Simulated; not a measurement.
K2CuAu2Se2: reading a single point

```
K Se Au Cu
1.0
     3.31799    4.28729   -0.02722
     3.28218   -4.25860    0.04564
    -0.01892    0.05997   -6.94462
K Se Au Cu
2 2 2 1
Direct
  0.36964 0.62658 0.76331
  0.61729 0.33496 0.28736
  0.79324 0.20310 0.73437
  0.21173 0.78995 0.24951
  0.00525 0.02514 0.00643
  0.03735 0.02820 0.49603
  0.84951 0.65667 0.91343
```

Level: r2SCAN, with U_eff = 1.02 eV on Cu d (all-electron-ortho-atomic projectors), collinear spin; 500 eV; 4×4×3 (shifted by 0.5, 0.5, 0.5 steps) mesh; gaussian occupations (width 0.0437 eV); the program, fixed geometry.

The state carries no moments; the state need not be the lowest.

**Question.** Is there a gap?

**Answer.** It is a metal, with about 3.6 states/eV a cell as the mean within 0.25 eV of the Fermi level, mostly Cu s (31 %) and Se p (24 %).

**Question.** What does the stress say?

**Answer.** The pressure is 4.3 GPa (compression positive), so with the atoms held at these fractions the cell would first expand; the forces are large, so a full relaxation may end otherwise. The principal stresses -0.8, 1.8, 11.9 GPa differ, so its shape would change too.

**Question.** Where is the largest force?

**Answer.** The largest is on Cu7: 8.13 eV/Å, components (-6.51, 4.07, 2.70). It makes 175° with the line to a nearest neighbour, Au5 at 2.04 Å, pointing away from it.

**Question.** Describe some of the short contacts.

**Answer.** Au–Cu at 2.04 Å: least valence density 1.02 e/Å³ and ELF 0.24 there. Se–Au at 2.43 Å: least valence density 0.62 e/Å³ and ELF 0.41 there. Se–Cu at 2.67 Å: least valence density 0.28 e/Å³ and ELF 0.25 there. These are pseudo-fields; inside the PAW spheres they differ from the all-electron ones.

Origin: a cell with a point defect, so it need not be a known compound. Caveats: the k mesh is coarse if the cell is a metal; atoms or cell far from equilibrium.

Timing: the run behind this (7 atoms in its input) needed 3.5 min on one thread (processor not recorded). The program was a development build.
